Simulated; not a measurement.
Notes on TlRu

```
CELL_PARAMETERS angstrom
0.00828 2.56172 2.61515
2.57078 0.01558 2.60784
2.62118 2.60482 -0.03482
ATOMIC_POSITIONS crystal
Tl 0.04703 0.96033 0.98813
Ru 0.44688 0.57882 0.49236
```

The numbers come from plane-wave PAW DFT: r2SCAN, no spin polarisation, 500 eV, 6×6×6 (shifted by 0.5, 0.5, 0 steps) k points, fermi-dirac occupations (width 0.1 eV). Nothing was relaxed.

Forces: The largest is on Tl1 (and as large on other atoms): 6.29 eV/Å, components (5.23, -3.48, 0.27). It makes 139° with the line to a nearest neighbour, Ru2 at 2.29 Å, pointing away from it.
Electronic structure: It is a metal, with about 3 states/eV a cell as the mean within 0.25 eV of the Fermi level, mostly Ru d (89 %).
Charges: Bader charges in e: Tl +0.09, Ru -0.09. In the mean Tl gives up most and Ru takes most.
Contacts: Tl–Ru at 2.29 Å: least valence density 0.80 e/Å³ and ELF 0.27 there. These are pseudo-fields; inside the PAW spheres they differ from the all-electron ones.
Stress: The pressure is 40.0 GPa (compression positive), so with the atoms held at these fractions the cell would first expand; the forces are large, so a full relaxation may end otherwise. The principal stresses 13.7, 35.9, 70.3 GPa differ, so its shape would change too.

Origin: a cell with some sites substituted, so it need not be a known compound. Caveats: many states at the Fermi level without spin polarisation, so a magnetic state may lie lower; the k mesh is coarse if the cell is a metal; atoms or cell far from equilibrium.

Timing: the run behind this (2 atoms in its input) took 27 s of wall time on 2 threads (processor not recorded). The program was a development build.
